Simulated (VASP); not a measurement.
## Sc (an interface model): single point with PBE

Sc (an interface model):

```
Sc
1.0
     3.31851    0.00000    0.00000
    -1.65926    2.87392    0.00000
     0.00000    0.00000   31.07567
Sc
12
Direct
  0.00000 0.00000 0.00078
  0.33333 0.66667 0.08350
  0.00000 0.00000 0.16667
  0.33333 0.66667 0.24984
  0.00000 0.00000 0.33255
  0.33333 0.66667 0.41667
  0.66667 0.33333 0.50078
  0.33333 0.66667 0.58350
  0.66667 0.33333 0.66667
  0.33333 0.66667 0.74984
  0.66667 0.33333 0.83255
  0.33333 0.66667 0.91667
```

The cell was built by a generator and needn't be a form met in nature.

* Program: VASP 6.6.1
* Task: single point
* Functional: PBE
* Potentials or basis: VASP PAW PBE potentials, release 64 (Sc_sv)
* Cutoff: 520 eV
* k mesh: 16 × 16 × 3
* Occupations: methfessel-paxton, width 0.1 eV
* Spin: no spin polarisation
* Dipole correction: no
* Further INCAR settings: ALGO = Normal; EDIFF = 1e-07; NBANDS = 78

| Item | Value |
| --- | --- |
| Pressure | -0.2 GPa |
| Band gap on the k mesh | none (metal or under the smearing width) |

Stress tensor (GPa, compression positive):
```
-0.23  0.00  0.00
 0.00 -0.23  0.00
 0.00  0.00 -0.01
```

Levels at points of the mesh, in eV from the Fermi level:
| k point | band 63 | band 64 | band 65 | band 66 | band 67 | band 68 | band 69 | band 70 |
| --- | --- | --- | --- | --- | --- | --- | --- | --- |
| (0.00, 0.00, 0.00) | 0.57 | 0.63 | 0.65 | 0.95 | 0.96 | 1.34 | 1.40 | 1.42 |
| (0.50, 0.00, 0.00) | -0.47 | -0.38 | -0.34 | -0.26 | -0.23 | -0.13 | -0.12 | 0.00 |

It took 13 min on 4 MPI ranks on AMD EPYC 7R13 Processor (Zen 3), with other jobs on the host, peak memory 1 GiB a rank.
